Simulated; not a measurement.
# WO₃ under strain — coordination and ¹⁷O quadrupole coupling

Cell: a refined structure from the COD, relaxed with PBE at fixed cell and then changed (z stretched by 3 %, ions relaxed).

```
CELL_PARAMETERS angstrom
7.29800 0.00000 0.00000
-3.64900 6.32025 0.00000
0.00000 0.00000 4.01597
ATOMIC_POSITIONS crystal
W 0.50000 0.00000 0.00000
W 0.50000 0.50000 0.00000
W 0.00000 0.50000 0.00000
O 0.50000 0.00000 0.50000
O 0.50000 0.50000 0.50000
O 0.00000 0.50000 0.50000
O 0.21182 0.42365 0.00000
O 0.78818 0.21182 0.00000
O 0.57635 0.78818 0.00000
O 0.78818 0.57635 0.00000
O 0.21182 0.78818 0.00000
O 0.42365 0.21182 0.00000
```

Atom numbers follow the list; atoms alike are taken as one site, whose name carries the number of the first.

All values are calculated (DFT, PBE, plane waves and PAW, scalar-relativistic, 420 eV cutoff, Γ-centred 5×5×8 k-points, Fermi–Dirac smearing 0.02 eV), not measured.

Q(¹⁷O) = -25.58 mb.

Q: Rank these O sites by |C_Q|, smallest first.
A. O7: 2 W at 1.89 Å, angle 150°
B. O4: 2 W at 2.01 Å, angle 180°

A: A (1.13 MHz, η = 0.24), B (3.63 MHz, η = 0.00).

At O7 V_zz runs parallel to the line that joins its two neighbours (within 1°). At O4 V_zz points along the line of its two bonds (within 1°). Like point charges on the first shell alone (each adding as 1/d³) would put O7 above O4: the covalent part of each bond and the atoms beyond the first shell count as well.

Without spin–orbit coupling the gradients at and beside W can be off by some per cent, at some sites by more.

Timing: the run behind this (12 atoms in its input) needed 8.9 s of wall time on 4 threads of Arm Neoverse V2, with a peak memory of 0.7 GiB. Launch command: `dft run input.yaml --threads 4 --pin off --max-ram 8192MiB --backend cpu --events-out ev --progress --plain --runs-dir out`. The host was shared, and the program was a development build.
